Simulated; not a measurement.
Space group Pbcn (No. 60). a = 4.935 Å, b = 5.634 Å, c = 4.975 Å, α = 90.00°, β = 90.00°, γ = 90.00°
```csv
atom,site,symmetry,x,y,z
Ru,8d,1,0.2437,0.1070,0.0746
C,4c,.2.,0.5000,0.1454,0.7500
```

Equation of state of this Ru₂C structure (not necessarily the ground state), with shape and atoms relaxed at each volume where symmetry leaves them free. It has no gap at any of these volumes. Level of theory: DFT PBE, scalar-relativistic, plane waves, PAW.

Settings: cutoff 420 eV, Γ-centred mesh 6×6×6 on the computed 12-atom cell, Gaussian smearing of 0.10 eV; no spin polarisation.

```tsv
V (Å³/atom)	E − E(largest V) (meV/atom)	P (GPa)
10.143	107.49	51.90
10.489	13.79	35.51
10.834	-47.35	21.64
11.180	-80.93	9.91
11.526	-91.22	0.00
11.872	-81.80	-8.37
12.217	-55.83	-15.40
12.678	0.00	-22.99
```

**Question.** Fit a third-order Birch–Murnaghan equation, E = E0 + (9V0B0/16)·[(x − 1)³B0' + (x − 1)²(6 − 4x)] with x = (V0/V)^(2/3), to E(V).

**Answer.** V0 = 11.52 Å³/atom, B0 = 302 GPa, B0' = 4.6.

The cell was found from a proposed guess, not taken from experiment.

Of two of the runs behind this (PBE cell relaxation; inputs of 12 atoms), the shorter took 2 min of wall time and the longer 7.4 min, on one thread of Intel Xeon Platinum 8259CL (Skylake/Cascade Lake). The hosts were shared, and the program was a development build.
